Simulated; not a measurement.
K$_{2}$SnF$_{6}$, a known structure type with other elements, at an estimated volume

```xyz
9
Lattice="5.7589 0.0000 0.0000 -2.8794 4.9873 0.0000 0.0000 0.0000 4.7397" Properties=species:S:1:pos:R:3 pbc="T T T"
K    -0.0003    3.3250    3.2941
K     2.8797    1.6623    1.4456
F    -1.6355    4.2691    1.0096
F     0.0000    1.4363    1.0096
F     1.6355    4.2691    1.0096
F     4.5149    0.7182    3.7301
F     1.2439    0.7182    3.7301
F     2.8794    3.5510    3.7301
Sn    0.0000    0.0000    0.0000
```

Single point with PBE, no spin polarisation. Cutoff 420 eV, PAW datasets, 5×5×6 Γ-centred k mesh, fermi-dirac filling (width 0.1 eV).

(1) Where is the largest force?

(2) Which orbitals make up the band edges?

(3) Give the Bader charges.

(4) What do density and ELF say about some of the short contacts?

(5) Is the cell too large or too small?

(6) Metal or insulator? Give the gap.

(7) Is it stable against the elements?

Origin: a known structure type with other elements, at an estimated volume, so it need not be a known compound. 

## Answers

(1) The largest is on F4 (and as large on other atoms): 9.13 eV/Å, components (0.00, 7.59, 5.08). It makes 179° with the line to a nearest neighbour, Sn9 at 1.76 Å, pointing away from it.

(2) Within 0.7 eV of the edges, the states project mainly on F p (97 %) below the gap and on K s (73 %) and F s (17 %) above it.

(3) Bader charges in e: K +0.91, Sn +2.90, F -0.79. In the mean Sn gives up most and F takes most.

(4) F–Sn at 1.76 Å: least valence density 1.20 e/Å³ and ELF 0.24 there. K–F at 2.92 Å: least valence density 0.06 e/Å³ and ELF 0.02 there, a closed-shell (ionic or weak) contact. These are pseudo-fields; inside the PAW spheres they differ from the all-electron ones.

(5) The pressure is 37.6 GPa (compression positive), so with the atoms held at these fractions the cell would first expand; the forces are large, so a full relaxation may end otherwise. The principal stresses 36.5, 38.2, 38.2 GPa differ, so its shape would change too.

(6) The gap is 6.83 eV, direct at the points sampled. A semilocal functional usually gives too small a gap.

(7) -2.12 eV an atom against the elements' usual phases (free molecules for gases, crystals otherwise, with no correction for O₂ or N₂), so it is bound against them; other compounds may still compete. Relaxing would lower it.

Time and hardware: the run behind this (9 atoms in its input) needed 2.6 min (wall time) on one thread (processor not recorded). Launch command: `dft run input.yaml --threads 1 --pin off --max-ram 2560MiB --backend cpu --events-out ev --progress --plain --runs-dir out`. The program was a development build.
